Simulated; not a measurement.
**Band table of TiS**

```yaml
crystal:
  lattice:
    - [3.06240, 0.00000, 0.00000]
    - [-1.53120, 2.65211, 0.00000]
    - [0.00000, 0.00000, 3.11243]
  atoms:
    - { symbol: Ti, position: [0.66667, 0.33333, 0.00000] }
    - { symbol: S, position: [0.00000, 0.00000, 0.50000] }
```

The base volume is that of a database entry, with shape and atoms relaxed on PAW files at held volume, so it needn't be at zero pressure; the structure needn't be the stable phase, at rest or compressed.

Level of theory: DFT with PBE, scalar-relativistic, in the program; a Γ-centred 13×13×11 k mesh, Fermi–Dirac smearing of 0.05 eV, no spin polarisation. LAPW: all electrons, basis error target 1 meV/atom.

This run: volume at 0.85 of the series' base cell.

Path points, in fractions of the reciprocal vectors: Γ (0.000, 0.000, 0.000), M (0.500, 0.000, 0.000), K (0.333, 0.333, 0.000), A (0.000, 0.000, 0.500), L (0.500, 0.000, 0.500), H (0.333, 0.333, 0.500). Levels in eV from the Fermi level; bands 9 to 15, counted from the lowest band of the run. The gap is zero, the pressure 32.2 GPa.

```
# k(1/Å) point b9 b10 b11 b12 b13 b14 b15
0.000 Γ -16.67 -3.10 -3.10 -2.90 -2.73 1.64 1.64
0.197 - -16.55 -3.67 -3.07 -3.04 -2.46 1.59 1.85
0.395 - -16.21 -4.73 -3.36 -2.99 -2.15 1.46 2.34
0.592 - -15.68 -5.94 -3.73 -2.91 -1.95 1.28 1.93
0.790 - -15.06 -7.09 -4.04 -2.84 -2.03 1.11 2.12
0.987 - -14.52 -7.97 -4.24 -2.81 -2.24 1.00 2.72
1.185 M -14.29 -8.31 -4.31 -2.81 -2.34 0.95 2.82
1.299 - -14.27 -8.27 -4.30 -3.35 -1.85 0.84 2.69
1.413 - -14.22 -8.15 -4.28 -4.10 -1.21 0.58 2.40
1.527 - -14.14 -7.95 -4.86 -4.26 -0.59 0.28 2.06
1.641 - -14.05 -7.68 -5.58 -4.24 0.02 0.03 1.74
1.754 - -13.97 -7.37 -6.19 -4.22 -0.13 0.59 1.51
1.868 K -13.94 -7.17 -6.49 -4.22 -0.19 0.87 1.52
2.096 - -14.12 -7.44 -5.74 -4.21 0.01 0.32 1.16
2.324 - -14.67 -7.15 -4.65 -4.11 -0.56 0.45 1.20
2.552 - -15.39 -6.26 -3.86 -3.66 -1.36 0.95 1.53
2.780 - -16.06 -5.03 -3.47 -3.14 -1.97 1.34 2.13
3.008 - -16.51 -3.81 -3.08 -3.07 -2.41 1.57 1.92
3.236 Γ -16.67 -3.10 -3.10 -2.90 -2.73 1.64 1.64
3.405 - -16.58 -3.99 -3.06 -3.06 -1.76 1.33 1.33
3.573 - -16.31 -5.24 -2.93 -2.93 -0.81 0.75 0.75
3.741 - -15.90 -6.47 -2.76 -2.76 0.11 0.26 0.26
3.909 - -15.43 -7.56 -2.61 -2.61 -0.02 -0.02 0.98
4.077 - -15.03 -8.33 -2.52 -2.52 -0.08 -0.08 1.67
4.246 A -14.86 -8.62 -2.50 -2.50 -0.06 -0.06 1.94
4.443 - -14.82 -8.50 -2.85 -2.71 -0.23 0.07 2.02
4.641 - -14.69 -8.14 -3.75 -3.19 -0.61 0.46 2.20
4.838 - -14.48 -7.66 -4.87 -3.71 -0.93 1.05 2.39
5.035 - -14.25 -7.19 -5.90 -4.14 -1.01 1.75 2.57
5.233 - -14.04 -6.87 -6.63 -4.42 -0.86 2.40 2.70
5.430 L -13.96 -6.89 -6.76 -4.51 -0.74 2.68 2.75
5.544 - -13.95 -6.92 -6.75 -4.56 -0.72 2.71 2.78
5.658 - -13.92 -6.99 -6.71 -4.67 -0.66 2.72 2.94
5.772 - -13.86 -7.09 -6.65 -4.81 -0.56 2.71 3.22
5.886 - -13.81 -7.21 -6.59 -4.94 -0.42 2.68 3.28
6.000 - -13.77 -7.32 -6.55 -5.02 -0.30 2.66 3.30
6.114 H -13.75 -7.36 -6.54 -5.05 -0.24 2.64 3.32
6.342 - -13.83 -7.13 -6.62 -4.94 -0.49 2.68 3.23
6.570 - -14.07 -6.91 -6.42 -4.61 -0.91 2.38 2.66
6.798 - -14.37 -7.42 -5.31 -4.09 -1.01 1.42 2.48
7.026 - -14.63 -8.00 -4.05 -3.41 -0.73 0.63 2.26
7.254 - -14.80 -8.45 -2.95 -2.78 -0.29 0.12 2.04
7.482 A -14.86 -8.62 -2.50 -2.50 -0.06 -0.06 1.94
```

Run time: the run behind this (2 atoms in its input) took 30 s (wall time) on one thread of Arm Neoverse V1, with a peak memory of 0.36 GiB. Command: `dft run input.yaml --threads 1 --pin off --max-ram 2048MiB --backend cpu --events-out ev --progress --plain --runs-dir out`. The host was shared with other jobs. The program was a development build.
